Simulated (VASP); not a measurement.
# InP: partial densities of the band edges

InP, F-43m (no. 216), 2 atoms in the cell. PBE, partial densities of the band edges; PAW potentials In_d, P (PBE set).

## Input

INCAR.step1:
```
SYSTEM = InP
ALGO = Normal ; EDIFF = 1E-7
ENCUT = 750 ; GGA = PE
ISMEAR = 0 ; ISYM = -1
KPAR = 2 ; LASPH = .True.
LCHARG = .False. ; LREAL = .False.
LWAVE = .True. ; NBANDS = 16
NELM = 120 ; PREC = Accurate
SIGMA = 0.02
```

INCAR.step2, as INCAR.step1 but for:
```
- KPAR = 2
- LWAVE = .True.
+ IBAND = 7 8 9
+ ISTART = 1
+ KPUSE = 1
+ LPARD = .True.
+ LWAVE = .False.
```

INCAR.step3, as INCAR.step2 but for:
```
- IBAND = 7 8 9
+ IBAND = 10
```

INCAR.step4, as INCAR.step3 but for:
```
- IBAND = 10
- KPUSE = 1
+ EINT = 4.1911 5.1921
+ NBMOD = -2
```

INCAR.step5, as INCAR.step4 but for:
```
- EINT = 4.1911 5.1921
- NBMOD = -2
+ IBAND = 9 10
+ LSEPB = .True.
```

KPOINTS:
```
Automatic mesh
0
Gamma
  7 7 7
  0 0 0
```

POSCAR:
```
InP
1.0
    0.0000000000      2.9305000000      2.9305000000
    2.9305000000      0.0000000000      2.9305000000
    2.9305000000      2.9305000000      0.0000000000
In P
1 1
Direct
    0.0000000000      0.0000000000      0.0000000000
    0.7500000000      0.7500000000      0.7500000000
```

Commands (each step's output is kept before the next begins):
```
cat potpaw_PBE.64/In_d/POTCAR potpaw_PBE.64/P/POTCAR > POTCAR
cp INCAR.step1 INCAR
mpirun -np 2 vasp_std > vasp.out
cp INCAR.step2 INCAR
mpirun -np 1 vasp_std > vasp.out
mv PARCHG PARCHG.valence_top
cp INCAR.step3 INCAR
mpirun -np 1 vasp_std > vasp.out
mv PARCHG PARCHG.conduction_bottom
cp INCAR.step4 INCAR
mpirun -np 1 vasp_std > vasp.out
mv PARCHG PARCHG.top_1_eV_of_the_valence_band
cp INCAR.step5 INCAR
mpirun -np 1 vasp_std > vasp.out
```

## Result

- Evenness of the valence-top density ((∫n)²/(V∫n²)): 0.316
- Evenness of the conduction-bottom density ((∫n)²/(V∫n²)): 0.386

Partial densities: electrons in the cell, share (%) of each element's nearest-atom cells, and how evenly the density fills the cell ((∫n)² over volume times ∫n²; 100 for an even density):

| Density of | Electrons | In | P | Evenness (%) |
|---|---|---|---|---|
| valence top | 6.000 | 18.4 | 81.5 | 31.6 |
| conduction bottom | 2.000 | 58.0 | 42.0 | 38.6 |
| top 1 eV of the valence band | 0.577 | 23.7 | 76.3 | 37.3 |

Density midway between the nearest atoms of each pair of elements (e/Å³):

| Density of | Bond | Bond | Bond |
|---|---|---|---|
| valence top | In-P (2.54 Å): 0.3234 | In-In (4.14 Å): 0.1252 | P-P (4.14 Å): 0.0056 |
| conduction bottom | In-P (2.54 Å): 0.0002 | In-In (4.14 Å): 0.0012 | P-P (4.14 Å): 0.0327 |
| top 1 eV of the valence band | In-P (2.54 Å): 0.0311 | In-In (4.14 Å): 0.0115 | P-P (4.14 Å): 0.0032 |

Limits: spin-orbit coupling is left out, which changes bands, gaps and masses where heavy elements take part.

VASP 6.6.1 took 379 s on 2 cores (Intel Xeon Platinum 8259CL @ 2.50GHz (Skylake/Cascade Lake)), a shared host.
